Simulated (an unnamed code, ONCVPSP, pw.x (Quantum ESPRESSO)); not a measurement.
## From atom to crystal: ONCV potential for Ge (Z = 32)

```json
{
  "Element": "Ge",
  "Generator": "ONCVPSP 4.0.1.1 (patched build)",
  "Type": "optimised norm-conserving Vanderbilt (ONCV)",
  "Functional": "PBE",
  "Relativity": "scalar-relativistic",
  "Frozen core": "[Ar]",
  "Valence charge": "14",
  "Reference configuration": "3d10 4s2 4p2",
  "Partial waves": "4s: rc 1.85 bohr, ncon 3, nbas 6, qcut 2.9 1/bohr, 2 projectors, debl 3.7 Ha; 4p: rc 2.10 bohr, ncon 4, nbas 7, qcut 3.4 1/bohr, 1 projector; 3d: rc 1.20 bohr, ncon 3, nbas 7, qcut 12.7 1/bohr, 3 projectors, debl 0.8 Ha",
  "Local potential": "polynomial inside 0.95 bohr (lpopt 5, dvloc0 4 Ha)",
  "Core correction": "none"
}
```

In the d channel the program set the typed energies aside and used -1.077, 0.250, 1.050 Ha.

Atomic tests: cutoffs needed: 67 Ha and 73 Ha (the cutoffs (Ha) at which the residual kinetic energy of the hardest occupied pseudo-wave falls to 1 and 0.1 mHa per electron); ghost test: no bound ghost flagged; GHOST(+) flagged for s at 68.9 eV; largest excitation error: +22 meV (all-electron minus pseudo) for 3d10 4s1 4p0, out of 4 test configurations.

Crystal test: bcc Ge in pw.x 7.5, no spin, 14³ k-points, Fermi–Dirac smearing 0.01 Ry, cutoffs 170/680 Ry. The reference is all-electron LAPW (unnamed code) with the same functional, mesh and smearing; V0 and B0 come from Birch–Murnaghan fits to the pressures at five volumes. Errors are pseudo minus all-electron; Δ is the rms difference of the E(V) curves that follow from these fits, minima aligned, over ±6 % about the mean V0. Mesh and smearing are coarse, so the numbers serve the comparison and aren't converged zero-temperature values; the lattice is a test structure that the element need not adopt.

```
V (Å³/atom)  P all-electron (GPa)  P pseudo (GPa)
     18.392                  3.30            3.03
     18.876                  1.36            1.12
     19.360                 -0.33           -0.55
     19.844                 -1.80           -2.01
     20.328                 -3.08           -3.28
```

All-electron: a0 = 3.377 Å (V0 = 19.26 Å³/atom), B0 = 64.5 GPa.

Pseudopotential: mean pressure error (GPa): -0.23; a0 (Å): 3.373; a0 error (%): -0.12; B0 error (%): +0.4; Δ (meV/atom): 1.0.

Task: At the middle volume, how do free energy and pressure move when the wave cutoff is lowered (ecutrho kept at four times it)?

Result:

```tsv
cutoff (Ry)	shift of F (meV/atom)	shift of P (GPa)
76	+62061.6	-1684.41
102	+8569.2	-428.05
136	+174.0	-19.78
```

Input at the middle volume:

```
&control
  calculation='scf', prefix='x', pseudo_dir='./', outdir='./tmp', tstress=.true., disk_io='none'
/
&system
  ibrav=0, nat=1, ntyp=1, ecutwfc=170, ecutrho=680, nbnd=15,
  occupations='smearing', smearing='fd', degauss=0.01
/
&electrons
  conv_thr=1e-09, mixing_beta=0.4, electron_maxstep=70
/
ATOMIC_SPECIES
Ge 1.0 Ge.UPF
CELL_PARAMETERS angstrom
  -1.69153811 1.69153811 1.69153811
  1.69153811 -1.69153811 1.69153811
  1.69153811 1.69153811 -1.69153811
ATOMIC_POSITIONS crystal
Ge 0.0000 0.0000 0.0000
K_POINTS automatic
14 14 14 0 0 0
```

```bash
pw.x < Ge.scf.in > Ge.scf.out
```

Lines of the output:

```
Message from routine setup:
     using ibrav=0 with symmetry is DISCOURAGED, use correct ibrav instead
     lattice parameter (alat)  =       5.5366  a.u.
     unit-cell volume          =     130.6478 (a.u.)^3
     number of electrons       =        14.00
     number of Kohn-Sham states=           15
     kinetic-energy cutoff     =     170.0000  Ry
     charge density cutoff     =     680.0000  Ry
     scf convergence threshold =      1.0E-09
     Exchange-correlation= PBE
     number of k points=   104  Fermi-Dirac smearing, width (Ry)=  0.0100
     iteration #  1     ecut=   170.00 Ry     beta= 0.40
     total energy              =    -177.66726911 Ry
     estimated scf accuracy    <       0.00297715 Ry
     iteration #  2     ecut=   170.00 Ry     beta= 0.40
     total energy              =    -177.66732880 Ry
     estimated scf accuracy    <       0.00053639 Ry
     iteration #  3     ecut=   170.00 Ry     beta= 0.40
     total energy              =    -177.66737828 Ry
     estimated scf accuracy    <       0.00005296 Ry
     iteration #  4     ecut=   170.00 Ry     beta= 0.40
     total energy              =    -177.66738246 Ry
     estimated scf accuracy    <       0.00000104 Ry
     iteration #  5     ecut=   170.00 Ry     beta= 0.40
     total energy              =    -177.66738293 Ry
     estimated scf accuracy    <       0.00000013 Ry
     iteration #  6     ecut=   170.00 Ry     beta= 0.40
     total energy              =    -177.66738294 Ry
     estimated scf accuracy    <          3.8E-09 Ry
     iteration #  7     ecut=   170.00 Ry     beta= 0.40
     the Fermi energy is    10.7701 ev
!    total energy              =    -177.66738295 Ry
     estimated scf accuracy    <          2.2E-11 Ry
     smearing contrib. (-TS)   =      -0.00194414 Ry
     The total energy is F=E-TS. E is the sum of the following terms:
     one-electron contribution =    -107.67568599 Ry
     hartree contribution      =      64.15641026 Ry
     xc contribution           =     -22.57413243 Ry
     ewald contribution        =    -111.57203065 Ry
     convergence has been achieved in   7 iterations
          total   stress  (Ry/bohr**3)                   (kbar)     P=       -5.46
     Message from routine punch:
     Nothing written, as per user request (disk_io='none')
```

The run at the middle volume (104 k-points, 7 iterations) took about 49 s on one core of a shared host (Intel(R) Xeon(R) 6975P-C, 64 threads, 124 GiB, load 28).
